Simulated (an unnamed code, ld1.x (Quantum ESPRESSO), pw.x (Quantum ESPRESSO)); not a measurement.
# Sc (Z = 21): does the RRKJ potential hold in the solid?

```json
{"Element": "Sc (Z = 21)", "Generator": "ld1.x (Quantum ESPRESSO) 7.5", "Type": "norm-conserving RRKJ (Kleinman–Bylander form)", "Functional": "PBE", "Relativity": "scalar-relativistic", "Frozen core": "[Ar]", "Valence charge": "3", "Reference configuration": "3d1.5 4s1.5 4p0", "Partial waves": "4p (bound, empty): rc 3.76 bohr; 3d (bound): rc 1.62 bohr; 4s (bound): rc 2.64 bohr", "Local potential": "the s channel", "Core correction": "a·sin(br)/r model core inside 1.20 bohr", "rho0": "0.02"}
```

Atomic tests: cutoffs needed: 50 Ry and 60 Ry (the cutoffs (Ry, on a coarse ladder) from which the occupation-weighted sum of valence levels, in a spherical-Bessel basis at the reference potential, stays within 10 and 1 mRy of its value at 400 Ry); ghost test: no extra level below or beside the all-electron valence levels (p, d, s, f tested) (spherical-Bessel basis up to 400 Ry, 20 bohr box); largest excitation error: -797 meV (all-electron minus pseudo) for 3d0 4s2 4p1, out of 7 test configurations.

Crystal test: fcc Sc in pw.x 7.5, no spin, 12³ k-points, Fermi–Dirac smearing 0.01 Ry, cutoffs 75/300 Ry. The reference is all-electron LAPW (unnamed code) with the same functional, mesh and smearing; V0 and B0 come from Birch–Murnaghan fits to the pressures at five volumes. Errors are pseudo minus all-electron; Δ is the rms difference of the E(V) curves that follow from these fits, minima aligned, over ±6 % about the mean V0. Mesh and smearing are coarse, so the numbers serve the comparison and aren't converged zero-temperature values; the lattice is a test structure that the element need not adopt.

All-electron: a0 = 4.633 Å (V0 = 24.86 Å³/atom), B0 = 50.8 GPa.

Problem. How far does the potential miss the all-electron equation of state?

Solution. mean pressure error (GPa): +0.77; a0 (Å): 4.655; a0 error (%): +0.47; B0 error (%): +2.8; Δ (meV/atom): 4.0. The largest radius (3.76 bohr) exceeds half the bond length (3.10 bohr), so the spheres overlap, which is one possible source of error among others. This is a poor potential for the solid.

```json
{"V (Å³/atom)": "23.612", "P all-electron (GPa)": "2.83", "P pseudo (GPa)": "3.83"}
{"V (Å³/atom)": "24.234", "P all-electron (GPa)": "1.35", "P pseudo (GPa)": "2.21"}
{"V (Å³/atom)": "24.855", "P all-electron (GPa)": "0.01", "P pseudo (GPa)": "0.76"}
{"V (Å³/atom)": "25.476", "P all-electron (GPa)": "-1.19", "P pseudo (GPa)": "-0.53"}
{"V (Å³/atom)": "26.098", "P all-electron (GPa)": "-2.28", "P pseudo (GPa)": "-1.70"}
```

Problem. At the middle volume, how do free energy and pressure move when the wave cutoff is lowered (ecutrho kept at four times it)?

Solution.

| cutoff (Ry) | shift of F (meV/atom) | shift of P (GPa) |
| --- | --- | --- |
| 34 | +1811.3 | -27.83 |
| 45 | +317.2 | -10.65 |
| 60 | +7.3 | -0.64 |

Input at the middle volume:

```
&control
  calculation='scf', prefix='x', pseudo_dir='./', outdir='./tmp', tstress=.true., disk_io='none'
/
&system
  ibrav=0, nat=1, ntyp=1, ecutwfc=75, ecutrho=300, nbnd=8,
  occupations='smearing', smearing='fd', degauss=0.01
/
&electrons
  conv_thr=1e-09, mixing_beta=0.4, electron_maxstep=70
/
ATOMIC_SPECIES
Sc 1.0 Sc.UPF
CELL_PARAMETERS angstrom
  0.00000000 2.31629884 2.31629884
  2.31629884 0.00000000 2.31629884
  2.31629884 2.31629884 0.00000000
ATOMIC_POSITIONS crystal
Sc 0.0000 0.0000 0.0000
K_POINTS automatic
12 12 12 0 0 0
```

```bash
pw.x < Sc.scf.in > Sc.scf.out
```

Lines of the output:

```
Message from routine setup:
     using ibrav=0 with symmetry is DISCOURAGED, use correct ibrav instead
     lattice parameter (alat)  =       6.1903  a.u.
     unit-cell volume          =     167.7299 (a.u.)^3
     number of electrons       =         3.00
     number of Kohn-Sham states=            8
     kinetic-energy cutoff     =      75.0000  Ry
     charge density cutoff     =     300.0000  Ry
     scf convergence threshold =      1.0E-09
     Exchange-correlation= PBE
     number of k points=    72  Fermi-Dirac smearing, width (Ry)=  0.0100
     iteration #  1     ecut=    75.00 Ry     beta= 0.40
     total energy              =     -14.05399269 Ry
     estimated scf accuracy    <       0.06194114 Ry
     iteration #  2     ecut=    75.00 Ry     beta= 0.40
     total energy              =     -14.05466714 Ry
     estimated scf accuracy    <       0.00698699 Ry
     iteration #  3     ecut=    75.00 Ry     beta= 0.40
     total energy              =     -14.05653735 Ry
     estimated scf accuracy    <       0.00022518 Ry
     iteration #  4     ecut=    75.00 Ry     beta= 0.40
     total energy              =     -14.05647882 Ry
     estimated scf accuracy    <       0.00051995 Ry
     iteration #  5     ecut=    75.00 Ry     beta= 0.40
     total energy              =     -14.05660191 Ry
     estimated scf accuracy    <       0.00001319 Ry
     iteration #  6     ecut=    75.00 Ry     beta= 0.40
     total energy              =     -14.05660540 Ry
     estimated scf accuracy    <       0.00000045 Ry
     iteration #  7     ecut=    75.00 Ry     beta= 0.40
     total energy              =     -14.05660555 Ry
     estimated scf accuracy    <       0.00000003 Ry
     iteration #  8     ecut=    75.00 Ry     beta= 0.40
     total energy              =     -14.05660555 Ry
     estimated scf accuracy    <          3.0E-09 Ry
     iteration #  9     ecut=    75.00 Ry     beta= 0.40
     the Fermi energy is     5.0068 ev
!    total energy              =     -14.05660556 Ry
     estimated scf accuracy    <          5.0E-10 Ry
     smearing contrib. (-TS)   =      -0.00858550 Ry
     The total energy is F=E-TS. E is the sum of the following terms:
     one-electron contribution =       3.27287821 Ry
     hartree contribution      =       0.04563835 Ry
     xc contribution           =     -12.65301685 Ry
     ewald contribution        =      -4.71351976 Ry
     convergence has been achieved in   9 iterations
          total   stress  (Ry/bohr**3)                   (kbar)     P=        7.64
     Message from routine punch:
     Nothing written, as per user request (disk_io='none')
```

The run at the middle volume (72 k-points, 9 iterations) took about 15 s on one core of a shared host (Neoverse-V1, 32 threads, 247 GiB, load 20).
